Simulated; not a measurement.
## Si₅F: start and end of a relaxation

Recipe of this trial structure of Si₅F: random cell by space group and Wyckoff sites (P6/mmm, No. 191). The dimensions are guesses.

start:

Space group P6/mmm (No. 191). a = 5.077 Å, b = 5.077 Å, c = 4.852 Å, α = 90.00°, β = 90.00°, γ = 120.00°
```
atom  site  symmetry       x       y       z
  Si    4h       3m.  0.3333  0.6667  0.7378
  Si    1a     6/mmm  0.0000  0.0000  0.0000
   F    1b     6/mmm  0.0000  0.0000  0.5000
```

These are results of DFT PBE, scalar-relativistic, plane waves, PAW, not measurements. Cutoff 420 eV, Gaussian smearing, Γ-centred meshes. Cell and atoms relax first on a coarse mesh and then on a finer one. In between, the cell is made exact in the group found at 0.06 Å. In metals the finer mesh still leaves noise of several meV/atom or more. The steps can't lower the symmetry of their start. No spin polarisation in the relaxation; trial moments died out in a coarse test.

end:

Space group P6/mmm (No. 191). a = 4.352 Å, b = 4.352 Å, c = 5.149 Å, α = 90.00°, β = 90.00°, γ = 120.00°
| atom | site | symmetry | x | y | z |
| --- | --- | --- | --- | --- | --- |
| Si | 4h | 3m. | 0.3333 | 0.6667 | 0.7416 |
| Si | 1a | 6/mmm | 0.0000 | 0.0000 | 0.0000 |
| F | 1b | 6/mmm | 0.0000 | 0.0000 | 0.5000 |

The symmetry stays P6/mmm (No. 191). The volume per atom shrinks by 22.1 %, from 18.1 to 14.1 Å³. The shortest distance goes from 2.31 Å (Si–Si) to 2.49 Å (Si–Si). The ratio c/a of the conventional cell changes by a factor of 1.24. The energy falls by about 0.31 eV/atom (the start's value is from the coarse mesh).

For Si₅F, the volume per atom is 14.07 Å³. The density is 3.14 g/cm³, the energy over the elements is +0.02 eV/atom and the gap on the 12×12×8 mesh of the 6-atom cell is 0 eV (a metal).

Energies over the elements count from the elements' standard structures at the same level (F₂ as a molecule), with no fitted energy shifts. The formation energy is too near zero to say whether this cell lies below the elements.

The last run used Gaussian smearing of 0.10 eV. For metals, differences of a few meV/atom aren't resolved. A structure relaxed within its symmetry needn't be a true minimum. In all, the 3 runs took 55 s on 1 thread of Intel(R) Xeon(R) Platinum 8488C (Sapphire Rapids), with other jobs on the host. Another cell of Si5F relaxed alike, in Cmm2, lies 198 meV/atom lower, so this cell isn't the stable form at this level.
